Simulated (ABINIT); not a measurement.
# BAs (Pm-3m) in ABINIT: reference runs

How does BAs come out in PBE? The cell is run as given.

All numbers are computed with ABINIT 10.8.3 (patched build); they aren't measurements. Logs are shortened: lines on timing, memory, paths and dates and some standing lists are left out, and cuts for length are marked. The log counts tension as positive stress, the text compression.

## Step 1: The structure

It takes space group Pm-3m (No. 221, cubic). The conventional cell has a = 2.934 Å, b = 2.934 Å, c = 2.934 Å, α = 90.00°, β = 90.00°, γ = 90.00°. B (site symmetry m-3m) is surrounded by 8 As at 2.54 Å. As (site symmetry m-3m) has 8 B at 2.54 Å as nearest neighbours.

The cell was built by a generator and needn't be a form met in nature.

## Step 2: Single point, PBE

run.abi

```
pp_dirpath "./"
pseudos "B.GGA_PBE-JTH.xml, As.GGA_PBE-JTH.xml"

acell 3*1.0 Angstrom
rprim
     2.9343700000     0.0000000000     0.0000000000
     0.0000000000     2.9343700000     0.0000000000
     0.0000000000     0.0000000000     2.9343700000
ntypat 2
znucl 5 33
natom 2
typat 1 2
xred
     0.5000000000     0.5000000000     0.5000000000
     0.0000000000     0.0000000000     0.0000000000

ecut 15.0
pawecutdg 30.0
pawxcdev 0

kptopt 1
ngkpt 9 9 9
nshiftk 1
shiftk 0.0 0.0 0.0

ixc 11

nband 13
occopt 3
tsmear 0.00183747

nstep 100
tolvrs 1.0e-9

iomode 3
prtwf 0
prtden 0
prteig 0
prtebands 0
```

Potentials or basis: JTH PAW PBE v2.0.

Command:

```bash
$ abinit run.abi > log 2>&1
```

run.abo:

```text
.Version 10.8.3 of ABINIT
 Symmetries : space group Pm -3 m (#221); Bravais cP (primitive cubic)
================================================================================
 Values of the parameters that define the memory need of the present run
     intxc =       0    ionmov =       0      iscf =      17    lmnmax =      18
     lnmax =       6     mgfft =      20  mpssoang =       3    mqgrid =    3001
     natom =       2  nloc_mem =       2    nspden =       1   nspinor =       1
    nsppol =       1      nsym =      48    n1xccc =       1    ntypat =       2
    occopt =       3   xclevel =       2
       mpw =         487          nfft =        8000          nkpt =          35
 PAW method is used; the additional fine FFT grid is defined by:
   mgfftf=        30    nfftf =     27000
================================================================================
================================================================================

--------------------------------------------------------------------------------
------------- Echo of variables that govern the present computation ------------
--------------------------------------------------------------------------------
 -outvars: echo values of preprocessed input variables --------
            acell      1.8897261259E+00  1.8897261259E+00  1.8897261259E+00 Bohr
              amu      1.08110000E+01  7.49215900E+01
             ecut      1.50000000E+01 Hartree
              ixc          11
         kptrlatt        9    0    0      0    9    0      0    0    9
          kptrlen      4.99064009E+01
            natom           2
            nband          13
            ngfft          20      20      20
          ngfftdg          30      30      30
             nkpt          35
            nstep         100
             nsym          48
           ntypat           2
           occopt           3
        pawecutdg      3.00000000E+01 Hartree
         pawxcdev           0
           prtden           0
        prtebands           0
           prteig           0
            prtwf           0
            rprim      2.9343700000E+00  0.0000000000E+00  0.0000000000E+00
                       0.0000000000E+00  2.9343700000E+00  0.0000000000E+00
                       0.0000000000E+00  0.0000000000E+00  2.9343700000E+00
          spgroup         221
           tolvrs      1.00000000E-09
           tsmear      1.83747000E-03 Hartree
            typat      1  2
           useylm           1
           xangst      1.4671850000E+00  1.4671850000E+00  1.4671850000E+00
                       0.0000000000E+00  0.0000000000E+00  0.0000000000E+00
            xcart      2.7725778260E+00  2.7725778260E+00  2.7725778260E+00
                       0.0000000000E+00  0.0000000000E+00  0.0000000000E+00
             xred      5.0000000000E-01  5.0000000000E-01  5.0000000000E-01
                       0.0000000000E+00  0.0000000000E+00  0.0000000000E+00
            znucl        5.00000   33.00000

================================================================================

 chkinp: Checking input parameters for consistency.

================================================================================
== DATASET  1 ==================================================================

--- !DatasetInfo
iteration_state: {dtset: 1, }
dimensions: {natom: 2, nkpt: 35, mband: 13, nsppol: 1, nspinor: 1, nspden: 1, mpw: 487, }
cutoff_energies: {ecut:  15.0, pawecutdg:  30.0, }
electrons: {nelect:   1.80000000E+01, charge:   0.00000000E+00, occopt:   3.00000000E+00, tsmear:   1.83747000E-03, }
meta: {optdriver: 0, ionmov: 0, optcell: 0, iscf: 17, paral_kgb: 0, }
...

 Exchange-correlation functional for the present dataset will be:
  GGA: Perdew-Burke-Ernzerhof functional - ixc=11
  J.P.Perdew, K.Burke, M.Ernzerhof, PRL 77, 3865 (1996)

 Real(R)+Recip(G) space primitive vectors, cartesian coordinates (Bohr,Bohr^-1):
 R(1)=  5.5451557  0.0000000  0.0000000  G(1)=  0.1803376  0.0000000  0.0000000
 R(2)=  0.0000000  5.5451557  0.0000000  G(2)=  0.0000000  0.1803376  0.0000000
 R(3)=  0.0000000  0.0000000  5.5451557  G(3)=  0.0000000  0.0000000  0.1803376
 Unit cell volume ucvol=  1.7050661E+02 bohr^3
 Angles (23,13,12)=  9.00000000E+01  9.00000000E+01  9.00000000E+01 degrees

 Coarse grid specifications (used for wave-functions):

 getcut: wavevector=  0.0000  0.0000  0.0000  ngfft=  20  20  20
         ecut(hartree)=     15.000   => boxcut(ratio)=   2.06874

 Fine grid specifications (used for densities):

 getcut: wavevector=  0.0000  0.0000  0.0000  ngfft=  30  30  30
         ecut(hartree)=     30.000   => boxcut(ratio)=   2.19423

--- Pseudopotential description ------------------------------------------------
- pspini: atom type   1  psp file is ./B.GGA_PBE-JTH.xml
 Pseudopotential format is: paw10
 basis_size (lnmax)=  4 (lmn_size=  8), orbitals=   0   0   1   1
 Spheres core radius: rc_sph= 1.70616958
 Shapefunction is SIN type: shapef(r)=[sin(pi*r/rshp)/(pi*r/rshp)]**2
 Radius for shape functions =  1.40269776
 Compensation charge density is not taken into account in XC energy/potential

- pspini: atom type   2  psp file is ./As.GGA_PBE-JTH.xml
 Pseudopotential format is: paw10
 basis_size (lnmax)=  6 (lmn_size= 18), orbitals=   0   0   1   1   2   2
 Spheres core radius: rc_sph= 2.10391912
 Shapefunction is BESSEL type: shapef(r,l)=aa(1,l)*jl(q(1,l)*r)+aa(2,l)*jl(q(2,l)*r)
 Radius for shape functions =  1.70360438
 Compensation charge density is not taken into account in XC energy/potential

   4.97343271E+02                                ecore*ucvol(ha*bohr**3)
--------------------------------------------------------------------------------

================================================================================

--- !BeginCycle
iteration_state: {dtset: 1, }
solver: {iscf: 17, nstep: 100, nline: 4, wfoptalg: 10, }
tolerances: {tolvrs: 1.00E-09, }
...

     iter   Etot(hartree)      deltaE(h)  residm     nres2
 ETOT  1  -116.08482327456    -1.161E+02 3.551E+01 8.556E-01
 ETOT  2  -116.62100873045    -5.362E-01 4.888E-02 1.277E-01
 ETOT  3  -116.61996758006     1.041E-03 4.689E-03 1.958E-02
 ETOT  4  -116.61986505500     1.025E-04 6.276E-04 8.777E-04
 ETOT  5  -116.61986490136     1.536E-07 7.224E-04 1.490E-04
 ETOT  6  -116.61986388005     1.021E-06 7.594E-05 2.016E-06
 ETOT  7  -116.61986392185    -4.180E-08 9.134E-05 5.721E-07
 ETOT  8  -116.61986391948     2.376E-09 1.988E-05 1.873E-08
 ETOT  9  -116.61986391981    -3.328E-10 2.093E-05 5.693E-09
 ETOT 10  -116.61986391978     3.108E-11 1.327E-05 7.289E-11

 At SCF step   10       nres2   =  7.29E-11 < tolvrs=  1.00E-09 =>converged.

 Cartesian components of stress tensor (hartree/bohr^3)
  sigma(1 1)= -1.02216209E-05  sigma(3 2)=  0.00000000E+00
  sigma(2 2)= -1.02216209E-05  sigma(3 1)=  0.00000000E+00
  sigma(3 3)= -1.02216209E-05  sigma(2 1)=  0.00000000E+00

--- !ResultsGS
iteration_state: {dtset: 1, }
comment   : Summary of ground state results
lattice_vectors:
- [  5.5451557,   0.0000000,   0.0000000, ]
- [  0.0000000,   5.5451557,   0.0000000, ]
- [  0.0000000,   0.0000000,   5.5451557, ]
lattice_lengths: [   5.54516,    5.54516,    5.54516, ]
lattice_angles: [ 90.000,  90.000,  90.000, ] # degrees, (23, 13, 12)
lattice_volume:   1.7050661E+02
convergence: {deltae:  3.108E-11, res2:  7.289E-11, residm:  1.327E-05, diffor: null, }
etotal    :  -1.16619864E+02
entropy   :   0.00000000E+00
fermie    :   2.97127349E-01
cartesian_stress_tensor: # hartree/bohr^3
- [ -1.02216209E-05,   0.00000000E+00,   0.00000000E+00, ]
- [  0.00000000E+00,  -1.02216209E-05,   0.00000000E+00, ]
- [  0.00000000E+00,   0.00000000E+00,  -1.02216209E-05, ]
pressure_GPa:   3.0073E-01
xred      :
- [  5.0000E-01,   5.0000E-01,   5.0000E-01,  B]
- [  0.0000E+00,   0.0000E+00,   0.0000E+00, As]
cartesian_forces: # hartree/bohr
- [ -0.00000000E+00,  -0.00000000E+00,  -0.00000000E+00, ]
- [ -0.00000000E+00,  -0.00000000E+00,  -0.00000000E+00, ]
force_length_stats: {min:   0.00000000E+00, max:   0.00000000E+00, mean:   0.00000000E+00, }
...

 Integrated electronic density in atomic spheres:
 ------------------------------------------------
 Atom  Sphere_radius  Integrated_density
    1        1.70617          1.45155600
    2        2.10392         12.53772646

================================================================================

 ----iterations are completed or convergence reached----

 Mean square residual over all n,k,spin=   41.743E-09; max=  13.269E-06
 reduced coordinates (array xred) for    2 atoms
       0.500000000000      0.500000000000      0.500000000000
       0.000000000000      0.000000000000      0.000000000000
 rms dE/dt=  0.0000E+00; max dE/dt=  0.0000E+00; dE/dt below (all hartree)
    1       0.000000000000      0.000000000000      0.000000000000
    2       0.000000000000      0.000000000000      0.000000000000

 cartesian coordinates (angstrom) at end:
    1      1.46718500000000     1.46718500000000     1.46718500000000
    2      0.00000000000000     0.00000000000000     0.00000000000000

 cartesian forces (hartree/bohr) at end:
    1     -0.00000000000000    -0.00000000000000    -0.00000000000000
    2     -0.00000000000000    -0.00000000000000    -0.00000000000000
 frms,max,avg= 0.0000000E+00 0.0000000E+00   0.000E+00  0.000E+00  0.000E+00 h/b

 cartesian forces (eV/Angstrom) at end:
    1     -0.00000000000000    -0.00000000000000    -0.00000000000000
    2     -0.00000000000000    -0.00000000000000    -0.00000000000000
 frms,max,avg= 0.0000000E+00 0.0000000E+00   0.000E+00  0.000E+00  0.000E+00 e/A
 length scales=  1.889726125908  1.889726125908  1.889726125908 bohr
              =  1.000000000000  1.000000000000  1.000000000000 angstroms
 Fermi (or HOMO) energy (hartree) =   0.29713   Average Vxc (hartree)=  -0.41550
 Eigenvalues (hartree) for nkpt=  35  k points:
 kpt#   1, nband= 13, wtk=  0.00137, kpt=  0.0000  0.0000  0.0000 (reduced coord)
  -1.03168   -1.03168   -1.02984   -1.02984   -1.02984   -0.27726    0.27045    0.27045
   0.27045    0.29247    0.51056    0.51056    0.64387
      occupation numbers for kpt#   1
   2.00000    2.00000    2.00000    2.00000    2.00000    2.00000    2.00000    2.00000
   2.00000    1.85296    0.00000    0.00000    0.00000
 prteigrs : prtvol=0 or 1, do not print more k-points.

--- !EnergyTerms
iteration_state     : {dtset: 1, }
comment             : Components of total free energy in Hartree
kinetic             :  5.37361660173270E+00
hartree             :  3.11792113457798E+01
xc                  : -3.23313693659964E+00
Ewald energy        : -6.63734161569361E+01
psp_core            :  2.91685622176353E+00
local_psp           : -8.50583079599195E+01
PAW spherical_terms : -1.42431309415262E+00
internal            : -1.16619489978332E+02
'-kT*entropy'       : -3.71885527764082E-04
total_energy        : -1.16619861863860E+02
total_energy_eV     : -3.17338810513043E+03
...

--- !EnergyTermsDC
iteration_state     : {dtset: 1, }
comment             : '"Double-counting" decomposition of free energy'
band_energy         : -9.66675385899531E+00
Ewald energy        : -6.63734161569361E+01
psp_core            :  2.91685622176353E+00
xc_dc               : -3.02781061128633E+01
PAW spherical_terms : -1.32180721272180E+01
internal            : -1.16619492034249E+02
'-kT*entropy'       : -3.71885527764082E-04
total_energy_dc     : -1.16619863919777E+02
total_energy_dc_eV  : -3.17338816107479E+03
...

--- !EnergyTermsWithPAWCore
iteration_state     : {dtset: 1, }
comment             : 'Components of total free energy, including PAW core contributions'
Total energy        : -2.28571573111075E+03
Total energy DC     : -2.28571573316667E+03
Total energy (eV)   : -6.21974936077695E+04
Total energy DC (eV): -6.21974936637139E+04
...

 Cartesian components of stress tensor (hartree/bohr^3)
  sigma(1 1)= -1.02216209E-05  sigma(3 2)=  0.00000000E+00
  sigma(2 2)= -1.02216209E-05  sigma(3 1)=  0.00000000E+00
  sigma(3 3)= -1.02216209E-05  sigma(2 1)=  0.00000000E+00

-Cartesian components of stress tensor (GPa)         [Pressure=  3.0073E-01 GPa]
- sigma(1 1)= -3.00730469E-01  sigma(3 2)=  0.00000000E+00
- sigma(2 2)= -3.00730469E-01  sigma(3 1)=  0.00000000E+00
- sigma(3 3)= -3.00730469E-01  sigma(2 1)=  0.00000000E+00

== END DATASET(S) ==============================================================
================================================================================

 -outvars: echo values of variables after computation  --------
            acell      1.8897261259E+00  1.8897261259E+00  1.8897261259E+00 Bohr
           etotal     -1.1661986392E+02
            fcart     -0.0000000000E+00 -0.0000000000E+00 -0.0000000000E+00
                      -0.0000000000E+00 -0.0000000000E+00 -0.0000000000E+00
            rprim      2.9343700000E+00  0.0000000000E+00  0.0000000000E+00
                       0.0000000000E+00  2.9343700000E+00  0.0000000000E+00
                       0.0000000000E+00  0.0000000000E+00  2.9343700000E+00
           strten     -1.0221620884E-05 -1.0221620884E-05 -1.0221620884E-05
                       0.0000000000E+00  0.0000000000E+00  0.0000000000E+00
           xangst      1.4671850000E+00  1.4671850000E+00  1.4671850000E+00
                       0.0000000000E+00  0.0000000000E+00  0.0000000000E+00
             xred      5.0000000000E-01  5.0000000000E-01  5.0000000000E-01
                       0.0000000000E+00  0.0000000000E+00  0.0000000000E+00
 Calculation completed.
```

Run time: 7.2 s. Hardware: 1 thread of Arm Neoverse V1, shared host; peak memory 0.08 GiB.

What came out:

- Free energy: -3173.3882 eV
- Pressure: 0.3 GPa
- Band gap on the k mesh: none (metal or under the smearing width)
- Valence electrons inside the program's atomic spheres: B 1.45; As 12.54

Levels at points of the mesh, in eV from the Fermi level:
```tsv
k point	band 6	band 7	band 8	band 9	band 10	band 11	band 12	band 13
(0.00, 0.00, 0.00)	-15.63	-0.73	-0.73	-0.73	-0.13	5.81	5.81	9.44
```
